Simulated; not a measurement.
# NaCl and AgCl: one element swapped

```xyz
2
Lattice="0.0000 2.8591 2.8591 2.8591 0.0000 2.8591 2.8591 2.8591 0.0000" Properties=species:S:1:pos:R:3 pbc="T T T"
Cl    0.0000    0.0000    0.0000
Na    2.8591    2.8591    2.8591
```

All energies were calculated with an electronic-structure code (r2SCAN; 500 eV; 8×8×8 Γ-centred mesh; fermi-dirac occupations of width 0.100 eV). Spin: none. Single points at fixed atoms.

Now every Na is replaced by Ag on the same fractional sites, and the cell goes from 23.37 to 23.87 Å³ an atom (a = 4.072 Å, b = 4.072 Å, c = 4.072 Å, α = 60.00°, β = 60.00°, γ = 60.00°; 8×8×8 Γ-centred mesh, fermi-dirac occupations of width 0.058 eV).

Problem. What changes?

Solution. The runs give:

```csv
quantity,NaCl,AgCl
gap on the mesh (eV),5.73,1.50
pressure (GPa),-1.4,-4.3
formation energy (eV/atom),-2.092,-0.603
```

Mean Bader charges in e: Na +0.89 becomes Ag +0.63; Cl -0.89 → -0.63. Ag is more electronegative than Na (Pauling 1.93 against 0.93); its site ends 0.25 e more negative, though valence and size count here beside electronegativity; the Cl atoms balance it. The gap on the mesh goes from 5.73 to 1.50 eV. At these unrelaxed cells the formation energy of NaCl is the lower, by 1.49 eV an atom.

Origins: NaCl, a known structure type with other elements put in, at an estimated volume; AgCl, a known structure type with other elements put in, at an estimated volume. An invented cell need not be a known compound.

Caveats: atoms and cells are not relaxed; pressure is positive in compression; a dash marks a value that doesn't apply or isn't given.

Timing: of two timed runs behind this (inputs of 2 atoms), the shorter took 9.8 s of wall time and the longer 12 s, on one thread of Intel Xeon Platinum 8488C (Sapphire Rapids), where recorded. Some hosts were shared, so the times are rough. The program was a development build.
